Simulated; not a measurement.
The calculation used an electronic-structure code, DFT PBE, scalar-relativistic, plane waves, PAW. Settings: cutoff 420 eV, Γ-centred meshes spaced at most about 0.3 Å⁻¹, and about 0.25 Å⁻¹ or finer for metals (2π included), Gaussian smearing. No spin polarisation.

The zero of energy is the elements' standard structures at the same level; no fitted shifts are applied.

Temperature and zero-point effects are left out. Only the structures computed here compete, so a lower one can exist. No dispersion correction is applied, so the spacing and binding between layers, chains or molecules are poorly described. Kohn–Sham gaps at this level usually fall short of measured ones. The reference form of S is held partly by dispersion forces, which this level lacks.

A search for Cd3S2 gave 4 distinct relaxed structures. Coordination counts S atoms around Cd (those within 1.25 times the shortest such distance or 1.15 times the sum of covalent radii; the shortest distance is added where it is long for a bond). Cells relaxed within their symmetry can be saddle points.

Q: What is the best candidate for Cd3S2?

A: The one with space group P-3m1 (No. 164), reached from: In3Ni2 type (P-3m1). It has a = 4.323 Å, c = 9.930 Å, 32.1 Å³/atom, a gap of 0.26 eV on the mesh. Cd on a site of symmetry -3m is surrounded by 6 S at 4.18 Å and 12 Cd at 4.32–4.51 Å (long contacts); Cd on a site of symmetry 3m has 3 S at 2.53 Å, 1 S at 2.82 Å, 3 Cd at 3.48 Å and 9 Cd at 4.32–4.51 Å; around S lie 3 Cd at 2.53 Å, 1 Cd at 2.82 Å, 3 S at 4.07 Å and 3 Cd at 4.18 Å. Its energy over the elements is −0.303 eV/atom. It lies below the elements, which doesn't yet make it stable against other compounds or structures. An observed structure of this formula, if there is one, may be missing.

```cif
data_structure
_symmetry_space_group_name_H-M 'P 1'
_symmetry_Int_Tables_number 1
_cell_length_a 4.3231
_cell_length_b 4.3231
_cell_length_c 9.9296
_cell_angle_alpha 90.000
_cell_angle_beta 90.000
_cell_angle_gamma 120.000
_cell_volume 160.71
loop_
_atom_site_label
_atom_site_type_symbol
_atom_site_fract_x
_atom_site_fract_y
_atom_site_fract_z
_atom_site_occupancy
Cd1 Cd 0.00000 0.00000 0.00000 1
Cd2 Cd 0.33333 0.66667 0.62180 1
Cd3 Cd 0.66667 0.33333 0.37820 1
S1 S 0.33333 0.66667 0.33788 1
S2 S 0.66667 0.33333 0.66212 1
```

Q: How much higher is the P6/mmm structure with 28.6 Å³/atom and coordination Cd 4 from 3.2 Å (reached from: random cell)?

A: 0.34 eV/atom. It has no gap on its mesh. It holds S–S pairs (shortest 2.09 Å).

Q: How much higher is the R-3m structure with 30.9 Å³/atom and coordination Cd 2 (reached from: Br2Cl3 type (R-3m))?

A: 0.36 eV/atom. It has no gap on its mesh.
